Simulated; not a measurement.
An input:

```yaml
crystal:
  lattice:
    - [-2.8458761552, 2.8449748587, 1.2150264377]
    - [2.8449748587, -2.8458761552, 1.2150264377]
    - [1.5136116328, 1.5136116328, -1.2166771637]
  atoms:
    - { symbol: Fe, position: [0.9999830526, 1.69474e-05, 0.0] }
    - { symbol: Fe, position: [0.7500169474, 0.2499830526, 0.5] }
hamiltonian:
  xc: pbe
  pseudopotentials:
    kind: paw_fr
    paw:
      Fe: "pseudopotentials/Fe.paw"
basis:
  ecutwfc: 420
  fft_grid_basis: typed
kpoints:
  mp_grid: { grid: [15, 15, 15], shift: [0, 0, 0] }
magnetization:
  noncollinear: true
  spin_orbit: true
scf:
  occupations: { method: fermi_dirac, width: 0.1 }
```

and its output:

```
Engine: dft, x86_64-unknown-linux-gnu
Pseudopotentials: kind: paw_fr
Pseudopotential: Fe, paw_fr, valence charge 16, recommended cutoff 420 eV (normal) 
Functional definition: PBE
  parameter kappa = 0.804
  parameter beta = 0.06672455060314922
  exchange = pbe_x(kappa = kappa, mu = beta*pi^2/3)
  correlation = pbe_c(beta = beta)
non-collinear run that drives no moment, with spin-orbit: no starting moment large enough to seed its density (crystal.atoms[].spin), no starting occupations that ask for one, no magnetisation constraint and no magnetic field, so the semilocal B_xc is pinned to zero
Crystal: 2 atoms, lattice volume = 20.926 Å³
Basis set: ecut = 420 eV, 395 PW (Γ)
Bands: 40, of which v1, the nominal top of the filled ones, is band 32 counted from 1 (31 counted from 0)
Symmetry: 4 space group operations + 4 with time reversal
Magnetic group: BNS 15.86 (UNI 93), of the structure as read, at distance tolerance 2.8e-5 Å
k-points: 904 of 3375
Projection manifold: j_resolved (fully-relativistic pseudo-atomic orbitals)
Non-local potential: Fe, projectors of the file, l = 0: 3, l = 1: 4, l = 2: 6, l = 3: 2
PAW form: soft (Blöchl's): semilocal exchange-correlation on the pseudo side does not see the compensation charge
PAW one-centre angular grid: Fe, 590 points (default); XC on 64 Gauss nodes
Initial density: superposition of atomic densities (chi_scale 0.1, normalization cell)
Initial wavefunctions: pseudopotential atomic-orbital guess
Functional: x = pbe(κ = 0.804, μ = 0.2195149727645171), c = pbe(β = 0.06672455060314922)
SCF iter   1: F=—  HF=-8961.255342 eV  |F-HF|=—  |Δ(HF+E_count)|=         —  Δρ=1.11e-1  dr2=1.53e0  dr2_m=0.00e0 (ungated)  ethr=3.10e-3  |M|=0.00e0 ∫|m|=0.00e0 μB  |m|>n=0.0e0 m-floor=0.0e0 τ_xc=0.0e0  β_m=0.30  ⟨swp⟩=7.6  Hψ=86582  notcnv=0
SCF iter   2: F=—  HF=-8960.952121 eV  |F-HF|=—  |Δ(HF+E_count)|=   3.03e-1  Δρ=4.59e-2  dr2=2.78e-1  dr2_m=0.00e0 (ungated)  ethr=3.10e-3  |M|=0.00e0 ∫|m|=0.00e0 μB  |m|>n=0.0e0 m-floor=0.0e0 τ_xc=0.0e0  β_m=0.40  ⟨swp⟩=2.8  Hψ=29968  notcnv=0
SCF iter   3: F=—  HF=-8960.841889 eV  |F-HF|=—  |Δ(HF+E_count)|=   1.10e-1  Δρ=9.19e-3  dr2=1.13e-2  dr2_m=0.00e0 (ungated)  ethr=8.70e-4  |M|=0.00e0 ∫|m|=0.00e0 μB  |m|>n=0.0e0 m-floor=0.0e0 τ_xc=0.0e0  β_m=0.57  ⟨swp⟩=2.0  Hψ=27943  notcnv=0
SCF iter   4: F=—  HF=-8960.828494 eV  |F-HF|=—  |Δ(HF+E_count)|=   1.34e-2  Δρ=4.30e-3  dr2=2.18e-3  dr2_m=0.00e0 (ungated)  ethr=3.52e-5  |M|=0.00e0 ∫|m|=0.00e0 μB  |m|>n=0.0e0 m-floor=0.0e0 τ_xc=0.0e0  β_m=0.76  ⟨swp⟩=2.0  Hψ=37424  notcnv=0
SCF iter   5: F=—  HF=-8960.829536 eV  |F-HF|=—  |Δ(HF+E_count)|=   1.04e-3  Δρ=1.71e-3  dr2=2.34e-4  dr2_m=0.00e0 (ungated)  ethr=6.80e-6  |M|=0.00e0 ∫|m|=0.00e0 μB  |m|>n=0.0e0 m-floor=0.0e0 τ_xc=0.0e0  β_m=0.68  ⟨swp⟩=2.0  Hψ=27070  notcnv=0
SCF iter   6: F=—  HF=-8960.829480 eV  |F-HF|=—  |Δ(HF+E_count)|=   5.67e-5  Δρ=2.33e-4  dr2=2.93e-6  dr2_m=0.00e0 (ungated)  ethr=7.32e-7  |M|=0.00e0 ∫|m|=0.00e0 μB  |m|>n=0.0e0 m-floor=0.0e0 τ_xc=0.0e0  β_m=0.67  ⟨swp⟩=2.0  Hψ=24987  notcnv=0
SCF iter   7: F=—  HF=-8960.829476 eV  |F-HF|=—  |Δ(HF+E_count)|=   3.17e-6  Δρ=1.38e-4  dr2=2.11e-6  dr2_m=0.00e0 (ungated)  ethr=9.15e-9  |M|=0.00e0 ∫|m|=0.00e0 μB  |m|>n=0.0e0 m-floor=0.0e0 τ_xc=0.0e0  β_m=0.65  ⟨swp⟩=2.2  Hψ=29418  notcnv=0
SCF iter   8: F=-8960.829476 eV  HF=-8960.829476 eV  |F-HF|=7.24e-8  |Δ(HF+E_count)|=   3.54e-7  Δρ=2.11e-5  dr2=9.14e-8  dr2_m=0.00e0 (ungated)  ethr=3.13e-10  |M|=0.00e0 ∫|m|=0.00e0 μB  |m|>n=0.0e0 m-floor=0.0e0 τ_xc=0.0e0  ⟨swp⟩=2.2  Hψ=55609  notcnv=0
SCF 1 converged in 8 iterations: F = -8960.829476 eV  dr2 = 9.14e-8
SCF converged after 8 iterations
Magnetization: |M| = 0.0000 μB,  M = (+0.0000, +0.0000, +0.0000) μB
Absolute magnetization: 0.0000 μB (∫|m|)
  site 0: m = (+0.0000, +0.0000, +0.0000) μB, |m| = 0.0000 μB  (R = 0.97 Å)
  site 1: m = (+0.0000, +0.0000, +0.0000) μB, |m| = 0.0000 μB  (R = 0.97 Å)
Free energy (F): -8960.829476 eV
Harris-Foulkes:  -8960.829476 eV  (|F-HF|=7.24e-8)
Internal energy: -8960.700759 eV  (E = F + TS)
E sigma→0 (E₀):  -8960.765118 eV
Entropy (-TS):   -0.128717 eV (-64.358 meV/atom)
Fermi energy:    20.451096 eV
--- Per-component energies (eV) ---
  E_band       = -369.888679
  E_kinetic    = 709.368164
  E_local      = -3931.700201  (includes V_loc(G=0)·N_el)
  E_nonlocal   = 428.259188
  E_hartree    = 1661.225830
  E_xc         = -238.368782
  E_vxc        = -307.154060  (∫ρ·V_xc dr)
  E_paw        = -2728.169569  (= ΣΔE_a)
  E_vpaw       = -591.131376  (= ΣTr[D̂ρ^β])
  E_aug_tail   = 0.001822  (compensation charges beyond the density's cutoff)
  E_ewald      = -4861.317210
  E_smearing   = -0.128717  (= −TS)
  E_closure    = 0.000000  (closes the sum)
  Σ components = -8960.829476   (vs F -8960.829476, Δ=0.00e0)
```

Command:

```sh
dft run input.yaml --threads 1 --pin off --max-ram 3584MiB --backend cpu --events-out ev --progress --plain --runs-dir out
```

On 1 thread of Intel(R) Xeon(R) Platinum 8259CL CPU @ 2.50GHz (Skylake/Cascade Lake) (shared host) this took about 170 s of wall time and 170 s of CPU time.
